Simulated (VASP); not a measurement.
# AlNi, energy at fixed spin moment: which settings are enough?

AlNi, Pm-3m (no. 221), 2 atoms in the cell. LDA, fixed spin moment; PAW potentials Ni, Al (LDA set). VASP 6.6.1.

Wanted: energies at fixed moments within 2 meV/atom; moment left free within 0.06 muB per cell.

POSCAR:
```
AlNi
1.0
    2.8810000000      0.0000000000      0.0000000000
    0.0000000000      2.8810000000      0.0000000000
    0.0000000000      0.0000000000      2.8810000000
Ni Al
1 1
Direct
    0.5000000000      0.5000000000      0.5000000000
    0.0000000000      0.0000000000      0.0000000000
```

The series start from Electronic algorithm: Normal; Cutoff (eV): 400; Smearing: MP 0.1; k-point spacing (1/Å): 0.24. Each series keeps the choices made before it, and each single choice may use up half of a tolerance. Times cover all steps of a run.

## Electronic algorithm

| Electronic algorithm | Energies at fixed moments, largest deviation (meV/atom) | Moment left free (muB per cell) |
|---|---|---|
| Normal | 0.0 | 0.000 |
| Fast | 0.0 | 0.000 |

Chosen: Fast; it ran faster than the first row here, though the host's load varied.

## Cutoff (eV)

| Cutoff (eV) | Energies at fixed moments, largest deviation (meV/atom) | Moment left free (muB per cell) |
|---|---|---|
| 300 | 1.0 | 0.000 |
| 350 | 0.7 | 0.000 |
| 400 | 0.2 | 0.000 |
| 450 | 0.0 | 0.000 |
| 520 | 0.0 | 0.000 |
| 600 (reference) | 0.0 | 0.000 |

Chosen: 300, the loosest value from which every tighter one stays within half of the tolerance.

## Smearing

| Smearing | Energies at fixed moments, largest deviation (meV/atom) | Moment left free (muB per cell) |
|---|---|---|
| MP 0.2 | 9.5 | 0.000 |
| MP 0.1 | 9.4 | 0.000 |
| MP 0.05 | 9.4 | 0.000 |
| tetrahedron (reference) | 0.0 | 0.000 |

Chosen: tetrahedron; the one before it in the list is off by more than half of the tolerance.

## k-point spacing (1/Å)

| k-point spacing (1/Å) | Energies at fixed moments, largest deviation (meV/atom) | Moment left free (muB per cell) | Time (s) |
|---|---|---|---|
| 0.4 | 22.3 | 0.000 | 21 |
| 0.3 | 7.3 | 0.000 | 26 |
| 0.24 | 4.2 | 0.000 | 37 |
| 0.19 | 2.0 | 0.000 | 45 |
| 0.15 | 0.8 | 0.000 | 64 |
| 0.12 (reference) | 0.0 | 0.000 | 109 |

Chosen: 0.15.

## All choices together

| Input | Energies at fixed moments, largest deviation (meV/atom) | Moment left free (muB per cell) |
|---|---|---|
| default cutoff, precision and threshold on a coarse mesh (naive) | 21.1 | 0.013 |
| chosen settings | 1.8 | 0.000 |
| reference settings throughout | 0.0 | 0.000 |

The tolerance is met.

Values of the reference run: Energies at fixed moments: 0, 16.09, 66.5, 160.4, 301.7, 488.3 meV/atom, against the smallest moment.

## The input

INCAR.step1:
```
PREC     = Accurate       # precision mode
ENCUT    = 300            # plane-wave cutoff, eV
EDIFF    = 1E-7           # SCF threshold, eV
NELM     = 200            # most SCF steps
ALGO     = Fast           # electronic algorithm
ISMEAR   = -5             # smearing method
SIGMA    = 0.05           # smearing width, eV
LREAL    = F              # projectors in reciprocal space
LASPH    = T              # aspherical terms in the spheres
LMAXMIX  = 4              # l up to which the mixer works
LORBIT   = 11             # projections on sites
LWAVE    = F              # write WAVECAR
LCHARG   = F              # write CHGCAR
GGA      = CA             # functional
VOSKOWN  = 1            
ISPIN    = 2              # spin polarisation
ISIF     = 2              # what is computed and relaxed
NUPDOWN  = 0.0            # fixed moment
MAGMOM   = 0 0            # initial moments
```

INCAR.step2, as INCAR.step1 but for:
```
- NUPDOWN = 0.0
- MAGMOM = 0 0
+ NUPDOWN = 0.26
+ MAGMOM = 0.26 0
```

INCAR.step3 to INCAR.step6 change the same tags again: MAGMOM = 0.52 0, 0.78 0, 1.04 0, 1.3 0; NUPDOWN = 0.52, 0.78, 1.04, 1.3.

INCAR.step7, as INCAR.step6 but for:
```
- NUPDOWN = 1.3
```

KPOINTS:
```
Automatic mesh
0
Gamma
  15 15 15
  0 0 0
```

Commands (each step's output is kept before the next begins):
```
cat potpaw_LDA.64/Ni/POTCAR potpaw_LDA.64/Al/POTCAR > POTCAR
cp INCAR.step1 INCAR
mpirun -np 4 vasp_std > vasp.out
rm WAVECAR CHG
cp INCAR.step2 INCAR
mpirun -np 4 vasp_std > vasp.out
rm WAVECAR CHG
cp INCAR.step3 INCAR
mpirun -np 4 vasp_std > vasp.out
rm WAVECAR CHG
cp INCAR.step4 INCAR
mpirun -np 4 vasp_std > vasp.out
rm WAVECAR CHG
cp INCAR.step5 INCAR
mpirun -np 4 vasp_std > vasp.out
rm WAVECAR CHG
cp INCAR.step6 INCAR
mpirun -np 4 vasp_std > vasp.out
rm WAVECAR CHG
cp INCAR.step7 INCAR
mpirun -np 4 vasp_std > vasp.out
```

Limits: Only the total moment is fixed, so points can lie on different arrangements of the site moments; smearing was compared on the starting mesh, so part of its differences there is mesh error.

The chosen input took VASP 6.6.1 64 s on 4 cores (Intel Xeon Platinum 8259CL @ 2.50GHz (Skylake/Cascade Lake)), a shared host.
